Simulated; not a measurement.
**Calculated with an electronic-structure code: SrCuO$_{2}$, settings compared**

The input file (plane waves):

```yaml
crystal:
  lattice:
    - [4.01543384, 0.0, 0.0]
    - [0.0, 8.03086769, 0.0]
    - [0.0, 0.0, 3.49602276]
  atoms:
    - { symbol: Sr, position: [0.5, 0.25, 0.5] }
    - { symbol: Sr, position: [0.5, 0.75, 0.5] }
    - { symbol: Cu, position: [0.0, 0.0, 0.0], spin: 0.6 }
    - { symbol: Cu, position: [0.0, 0.5, 0.0], spin: -0.6 }
    - { symbol: O, position: [0.5, 0.0, 0.0] }
    - { symbol: O, position: [0.5, 0.5, 0.0] }
    - { symbol: O, position: [0.0, 0.25, 0.0] }
    - { symbol: O, position: [0.0, 0.75, 0.0] }
kpoints:
  mp_grid: { grid: [5, 3, 5], shift: [0, 0, 0] }
magnetization:
  spin_polarized: true
scf:
  occupations: { method: fermi_dirac, width: 0.0123 }
hamiltonian:
  pseudopotentials: { kind: paw }
  xc: r2scan
  hubbard:
    projectors: all-electron-ortho-atomic
    sites: [{ species: Cu, l: d, u_eff: 4.45 }]
basis:
  ecutwfc: 500
output:
  forces: true
  stress: true
  eigenvalues: true
relax:
  max_steps: 40
  cell: {}
```

Launch command:

```bash
dft run input.yaml --threads 1 --pin off --max-ram 2560MiB --backend cpu --events-out ev --progress --plain --runs-dir out
```

Origin of the cell: a known structure type with other elements, at an estimated volume, so it need not be a known compound.

Output of this run (shortened):

```
Sr: projections on atomic orbitals take those of the free atom [Ar 3d10] 4s2 4p6 5s2, of charge +0.00 (hamiltonian.pseudopotentials.projection_atoms); the dataset's partial waves leave at mos […]
Cu: projections on atomic orbitals take those of the free atom [Ne] 3s2 3p6 3d10 4s1, of charge +0.00 (hamiltonian.pseudopotentials.projection_atoms); the dataset's partial waves leave at mos […]
O: projections on atomic orbitals take those of the free atom [He] 2s2 2p4, of charge +0.00 (hamiltonian.pseudopotentials.projection_atoms); the dataset's partial waves leave at most 1.9e-8 o […]
Pseudopotentials: kind: paw
Pseudopotential: Sr, paw, valence charge 10, recommended cutoff 500 eV (meta_gga), Sr.paw
Pseudopotential: Cu, paw, valence charge 19, recommended cutoff 500 eV (meta_gga), Cu.paw
Pseudopotential: O, paw, valence charge 6, recommended cutoff 500 eV (meta_gga), O.paw
Functional definition: r2SCAN
  exchange = r2scan_x(k0 = k0, k1 = k1, a1 = a1)
  correlation = r2scan_c
Crystal: 8 atoms, lattice volume = 112.738 Å³
[… 17 lines left out …]
Starting moments: Σ|m| = 1.2 μB on 2 of 8 sites
Starting magnetic order: antiferromagnet; a translation exchanges its spin sublattices: spin-degenerate at every k-point
Functional: x = r2scan, c = r2scan; τ floored in thin density (d = 2e-4 eV/Å³)
SCF iter   1: F=—  HF=-22650.697997 eV  Δρ=4.45e-2  dr2=5.27e0  dr2_τ=5.98e-2  dr2_m=6.72e-1  M=0.000 μB ∫|m|=0.497 μB  defer=2
SCF iter   2: F=—  HF=-22650.393100 eV  Δρ=2.87e-2  dr2=2.60e0  dr2_τ=1.92e-2  dr2_m=2.97e-1  M=0.000 μB ∫|m|=0.537 μB  defer=53  κ⁻¹=1.0e0(r=1)
SCF iter   3: F=—  HF=-22650.111014 eV  Δρ=1.59e-2  dr2=8.07e-1  dr2_τ=5.49e-3  dr2_m=1.39e-1  M=0.000 μB ∫|m|=0.564 μB  defer=53  κ⁻¹=1.0e-1(r=2)
SCF iter   4: F=—  HF=-22649.929574 eV  Δρ=8.69e-3  dr2=1.47e-1  dr2_τ=3.42e-3  dr2_m=5.99e-2  M=0.000 μB ∫|m|=0.598 μB  defer=62  κ⁻¹=3.5e-2(r=3)
SCF iter   5: F=—  HF=-22649.929714 eV  Δρ=6.50e-3  dr2=3.60e-2  dr2_τ=1.38e-3  dr2_m=3.05e-2  M=0.000 μB ∫|m|=0.611 μB  defer=62  κ⁻¹=1.6e-3(r=4)
[… 15 lines left out …]
SCF iter  21: F=—  HF=-22650.006666 eV  Δρ=1.88e-5  dr2=1.29e-6  dr2_τ=8.73e-9  dr2_m=3.84e-8  M=0.000 μB ∫|m|=0.897 μB  defer=66  κ⁻¹=9.1e-5(r=6)
SCF iter  22: F=—  HF=-22650.006665 eV  Δρ=8.70e-6  dr2=2.44e-7  dr2_τ=1.94e-9  dr2_m=1.84e-8  M=0.000 μB ∫|m|=0.897 μB  defer=66  κ⁻¹=1.3e-5(r=7)
SCF iter  23: F=—  HF=-22650.006666 eV  Δρ=1.17e-5  dr2=3.61e-7  dr2_τ=7.90e-10  dr2_m=1.08e-8  M=0.000 μB ∫|m|=0.897 μB  defer=66  κ⁻¹=2.1e-6(r=8)
SCF iter  24: F=—  HF=-22650.006666 eV  Δρ=9.51e-6  dr2=2.49e-7  dr2_τ=5.45e-10  dr2_m=4.59e-9  M=0.000 μB ∫|m|=0.897 μB  defer=66  κ⁻¹=1.7e-7(r=8)
SCF iter  25: F=-22650.006666 eV  HF=-22650.006666 eV  Δρ=1.84e-6  dr2=5.88e-9  dr2_τ=7.42e-11  dr2_m=1.44e-9  M=0.000 μB ∫|m|=0.897 μB
relax step   1: F+E_penalty+E_count = -22650.006666 eV  Δ(F+E_penalty+E_count) = +0.000e0 eV  max|allowed force component| = 0.0 eV/Å  Δτ_max = 0.0000 Å  P = -6.799 GPa  Ω = 112.738 Å³  (25 S […]
relax step   2: F+E_penalty+E_count = -22650.215032 eV  Δ(F+E_penalty+E_count) = -2.084e-1 eV  max|allowed force component| = 0.0 eV/Å  Δτ_max = 0.0000 Å  P = +0.658 GPa  Ω = 104.469 Å³  ener […]
relax step   3: F+E_penalty+E_count = -22650.257712 eV  Δ(F+E_penalty+E_count) = -4.268e-2 eV  max|allowed force component| = 0.0 eV/Å  Δτ_max = 0.0000 Å  P = +0.956 GPa  Ω = 105.857 Å³  ener […]
relax step   4: F+E_penalty+E_count = -22650.271748 eV  Δ(F+E_penalty+E_count) = -1.404e-2 eV  max|allowed force component| = 0.0 eV/Å  Δτ_max = 0.0000 Å  P = +0.016 GPa  Ω = 106.063 Å³  ener […]
relax step   5: F+E_penalty+E_count = -22650.271826 eV  Δ(F+E_penalty+E_count) = -7.750e-5 eV  max|allowed force component| = 0.0 eV/Å  Δτ_max = 0.0000 Å  P = +0.004 GPa  Ω = 106.121 Å³  ener […]
relax step   6: F+E_penalty+E_count = -22650.268473 eV  Δ(F+E_penalty+E_count) = +3.352e-3 eV  max|allowed force component| = 0.0 eV/Å  Δτ_max = 0.0000 Å  P = +0.010 GPa  Ω = 106.121 Å³  stress off target by 1.28e-2 GPa […]
SCF 3 converged in 2 iterations: F = -22650.211613 eV  dr2 = 1.46e-8
a single-point calculation of the run's input, under the relaxation's own `scf.mixing.negative_modes` where the relaxation goes by `scf.lower_state_search: light` itself or types `scf.max_ite […]
SCF converged after 11 iterations
Stability not checked: this state was not tested for a lower state beside it, because the mixer in use, unlike msr1, does not test its closes by its own steps (another_mixer; see scf.mixing.algorithm and scf.lower_state_search)
Magnetization: 0.0000 μB (41.0000 up, 41.0000 down)
Absolute magnetization: 1.7281 μB (∫|ρ↑−ρ↓|, with the PAW one-centre terms)
Spin contamination: 0.8267 ħ² per cell (⟨S²⟩ above its minimum at these occupations)
Per-site moments (μB) at R_I (Å): [(-2.258e-16, 1.072531), (2.251e-16, 1.072531), (0.617421, 0.806753), (-0.617421, 0.806753), (0.105035, 0.806753), (-0.105035, 0.806753), (-8.240e-18, 0.816501), (8.874e-17, 0.816501)]
Free energy (F): -22650.268473 eV
Harris-Foulkes:  -22650.268473 eV  (|F-HF|=3.64e-12)
Internal energy: -22650.268473 eV  (E = F + TS)
E sigma→0 (E₀):  -22650.268473 eV
Fermi energy:    9.756883 eV
--- Per-component energies (eV) ---
  E_band       = -1149.305695
  E_kinetic    = 1793.865561
  E_local      = -13065.211266  (includes V_loc(G=0)·N_el)
  E_nonlocal   = 1377.452660
  E_hartree    = 5471.506143
  E_xc         = -790.977399
  E_vxc        = -1029.777693  (∫ρ·V_xc dr)
  E_hubbard    = 1.451346  (on-site DFT+U / exact-exchange correction)
  E_vhub       = -38.620350  (the Hubbard potential's part of the band-sum identity)
  E_paw        = -9417.540501  (= ΣΔE_a)
  E_vpaw       = -1193.181864  (= ΣTr[D̂ρ^β])
  E_aug_tail   = 0.004635  (compensation charges beyond the density's cutoff)
  E_vtau       = 63.150621  (kinetic-family band-sum trace: ∫τ·v_τ [+ j·A + Jᵃ·Aᵃ] dr)
  E_ewald      = -8019.797599
  E_core_change = -1.022053  (= ΣΔE_core)
  E_smearing   = -0.000000  (= −TS)
  Σ components = -22650.268473   (vs F -22650.268473, Δ=0.00e0)
--- Forces (eV/Å), atoms counted from 1 ---
  atom   1  Sr    -0.000000    -0.000000     0.000000
  atom   2  Sr    -0.000000     0.000000     0.000000
  atom   3  Cu     0.000000     0.000000     0.000000
  atom   4  Cu     0.000000     0.000000     0.000000
  atom   5  O      0.000000     0.000000     0.000000
  atom   6  O      0.000000     0.000000     0.000000
  atom   7  O     -0.000000    -0.000000     0.000000
  atom   8  O      0.000000     0.000000     0.000000
  max |Σ_I F_I| component: 0.0 eV/Å
--- Stress (GPa, compression-positive) ---
        0.006059       0.000000       0.000000
        0.000000       0.011327       0.000000
        0.000000       0.000000       0.012759
  P = ⅓ Tr σ = 0.0100 GPa (0.100 kbar)
--- Relaxed structure (5 steps of the walk, 5 accepted, 1 SCFs on fresh bases) ---
  F+E_penalty+E_count = -22650.268473 eV   max|allowed force component| = 0.0 eV/Å   (the final SCF, on the basis selected at the relaxed cell)
  cell:  # Å, volume = 106.1211 Å³
    - [3.911530, 0.0, 0.0]
    - [0.0, 7.917587, 0.0]
    - [0.0, 0.0, 3.426590]
  atoms:
    - { symbol: Sr, position: [0.5, 0.25, 0.5] }
    - { symbol: Sr, position: [0.5, 0.75, 0.5] }
    - { symbol: Cu, position: [0.0, 0.0, 0.0] }
    - { symbol: Cu, position: [0.0, 0.5, 0.0] }
    - { symbol: O, position: [0.5, 0.0, 0.0] }
    - { symbol: O, position: [0.5, 0.5, 0.0] }
    - { symbol: O, position: [0.0, 0.25, 0.0] }
    - { symbol: O, position: [0.0, 0.75, 0.0] }
```

The same input was run again with these changes:

1. `kpoints.mp_grid.grid` [5, 3, 5] → [3, 2, 3]
2. `basis.xc_grid` default → 4
3. `hamiltonian.xc` r2scan → lda

```tsv
run	end	SCF iterations	volume (Å³/atom)	max force component (eV/Å)	moment (μB)	ΔE(σ→0) (meV/atom)
base	converged	108	13.27	0.000	0.00	0
1	converged	100	13.20	0.000	0.00	-19.06
2	converged	108	13.27	0.000	0.00	0.00
3	converged	113	12.51	0.000	0.00	–
```

Energies are compared only where functional, datasets, charge and starting cell are the same.

Not properties of the system: run 1 (too coarse or loose: `kpoints.mp_grid.grid` = [3, 2, 3]).

Caveats of the base run: one start, so the magnetic state may not be the lowest; the end state was compared with a single point and may differ; the relaxation held the start's symmetry, so the end may be a saddle point.

Run 1: a starting moment was lost; no moments, though an odd count or open d shells may carry them; the k mesh is coarse if the cell is a metal.
Run 3: a starting moment was lost; no moments, though an odd count or open d shells may carry them; the k mesh is coarse if the cell is a metal.

The base run ran for 6.5 min on 1 thread of Intel(R) Xeon(R) Platinum 8488C (Sapphire Rapids), with other jobs on the host, peak memory 1.1 GiB, from the program's own first density.
